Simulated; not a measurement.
input.yaml

```yaml
crystal:
  lattice:
    - [5.2761435059, 0.0, 0.0]
    - [0.0, 5.2761435059, 0.0]
    - [0.0, 0.0, 5.2761435059]
  atoms:
    - { symbol: Cs, position: [0.0, 0.0, 0.0] }
hamiltonian:
  xc: blyp
  pseudopotentials:
    kind: paw
    paw:
      Cs: "pseudopotentials/Cs.paw"
basis:
  ecutwfc: 420
  fft_grid_basis: typed
kpoints:
  mp_grid: { grid: [10, 10, 10], shift: [0, 0, 0] }
magnetization:
  spin_polarized: false
scf:
  occupations: { method: fermi_dirac, width: 0.1 }
output:
  write_density: true
  write_potential: true
  elf: true
  volumetric_format: npy
```

Terminal output

```
Engine: dft, aarch64-unknown-linux-gnu
Pseudopotentials: kind: paw
Pseudopotential: Cs, paw, valence charge 9, recommended cutoff 420 eV (normal) 
Functional definition: BLYP
  parameter beta = 0.0042
  parameter a = 0.04918
  parameter b = 0.132
  parameter c = 0.2533
  parameter d = 0.349
  exchange = b88_x(beta = beta)
  correlation = lyp_c(a = a, b = b, c = c, d = d)
Crystal: 1 atoms, lattice volume = 146.876 Å³
Basis set: ecut = 420 eV, 2897 PW (Γ), exchange–correlation on 72×72×72 points (8 copies of the dense FFT grid, shifted against one another)
Bands: 9, of which v1, the nominal top of the filled ones, is band 5 counted from 1 (4 counted from 0)
Symmetry: 48 space group operations
Space group: Pm-3m (ITA 221), of the structure as read, at distance tolerance 5.3e-5 Å
k-points: 56 of 1000
Non-local potential: Cs, projectors of the file, l = 0: 3, l = 1: 2, l = 2: 2, l = 3: 2
PAW form: soft (Blöchl's): semilocal exchange-correlation on the pseudo side does not see the compensation charge
PAW frozen core: Cs, regenerated for the run's functional, and the local potential with it (the file was generated under x = pbe(κ = 0.804, μ = 0.2195149727645171), c = pbe(β = 0.06672455060314922))
PAW one-centre angular grid: Cs, 194 points (default); XC on 64 Gauss nodes
Initial density: superposition of atomic densities (neutral atoms: chi_scale 0, normalization atom), corrected by the library's trained network
Initial wavefunctions: pseudopotential atomic-orbital guess
Functional: x = b88, c = lyp
SCF iter   1: F=—  HF=-5689.346346 eV  |F-HF|=—  |Δ(HF+E_count)|=         —  Δρ=1.32e-3  dr2=4.99e-3  ethr=1.77e-3  ⟨swp⟩=6.1  Hψ=4093  notcnv=0
SCF iter   2: F=—  HF=-5689.349301 eV  |F-HF|=—  |Δ(HF+E_count)|=   2.96e-3  Δρ=9.30e-4  dr2=3.44e-3  ethr=5.55e-5  ⟨swp⟩=1.9  Hψ=1039  notcnv=0
SCF iter   3: F=—  HF=-5689.353189 eV  |F-HF|=—  |Δ(HF+E_count)|=   3.89e-3  Δρ=3.85e-4  dr2=1.13e-3  ethr=3.83e-5  ⟨swp⟩=2.0  Hψ=666  notcnv=0
SCF iter   4: F=—  HF=-5689.355093 eV  |F-HF|=—  |Δ(HF+E_count)|=   1.90e-3  Δρ=1.58e-4  dr2=9.60e-5  ethr=1.25e-5  ⟨swp⟩=2.2  Hψ=616  notcnv=0
SCF iter   5: F=—  HF=-5689.355327 eV  |F-HF|=—  |Δ(HF+E_count)|=   2.34e-4  Δρ=6.24e-5  dr2=8.58e-6  ethr=1.07e-6  ⟨swp⟩=2.9  Hψ=792  notcnv=0
SCF iter   6: F=—  HF=-5689.355398 eV  |F-HF|=—  |Δ(HF+E_count)|=   7.10e-5  Δρ=1.82e-5  dr2=1.03e-6  ethr=9.53e-8  ⟨swp⟩=3.1  Hψ=817  notcnv=0
SCF iter   7: F=—  HF=-5689.355413 eV  |F-HF|=—  |Δ(HF+E_count)|=   1.55e-5  Δρ=8.67e-6  dr2=1.60e-7  ethr=1.14e-8  ⟨swp⟩=2.7  Hψ=795  notcnv=0
SCF iter   8: F=-5689.355415 eV  HF=-5689.355415 eV  |F-HF|=7.32e-8  |Δ(HF+E_count)|=   1.86e-6  Δρ=1.98e-6  dr2=9.39e-9  ethr=1.11e-9  ⟨swp⟩=4.6  Hψ=2188  notcnv=0
SCF 1 converged in 8 iterations: F = -5689.355415 eV  dr2 = 9.39e-9
SCF converged after 8 iterations
Free energy (F): -5689.355415 eV
Harris-Foulkes:  -5689.355415 eV  (|F-HF|=7.32e-8)
Internal energy: -5689.319231 eV  (E = F + TS)
E sigma→0 (E₀):  -5689.337323 eV
Entropy (-TS):   -0.036184 eV (-36.184 meV/atom)
Fermi energy:    1.726495 eV
--- Per-component energies (eV) ---
  E_band       = -99.210526
  E_kinetic    = 140.113863
  E_local      = -449.491162  (includes V_loc(G=0)·N_el)
  E_nonlocal   = 30.765831
  E_hartree    = 160.996607
  E_xc         = -170.207781
  E_vxc        = -121.046108  (∫ρ·V_xc dr)
  E_paw        = -5087.967890  (= ΣΔE_a)
  E_vpaw       = -21.546514  (= ΣTr[D̂ρ^β])
  E_aug_tail   = -0.000001  (compensation charges beyond the density's cutoff)
  E_ewald      = -313.613750
  E_core_change = 0.085052  (= ΣΔE_core)
  E_smearing   = -0.036184  (= −TS)
  E_closure    = -0.000000  (closes the sum)
  Σ components = -5689.355415   (vs F -5689.355415, Δ=0.00e0)
--- Band table (eV; the first three rows and the last of 56) ---
  k-point 0: bands = ["-22.4819", "-9.2062", "-9.2062", "-9.2062", "0.3100", "2.9791", "2.9791", "5.3949", "5.3949"]
  k-point 1: bands = ["-22.4816", "-9.2160", "-9.2053", "-9.2053", "0.3799", "2.9975", "3.0050", "5.1717", "5.1717"]
  k-point 2: bands = ["-22.4808", "-9.2415", "-9.2032", "-9.2032", "0.5799", "2.9961", "3.0764", "4.8203", "4.8203"]
  k-point 55: bands = ["-22.4722", "-9.2839", "-9.2839", "-9.2839", "2.8556", "2.8556", "2.8556", "4.9052", "4.9052"]
```

Time and hardware: the run behind this took 2.9 s of wall time on 2 threads (processor not recorded). The program was a development build.
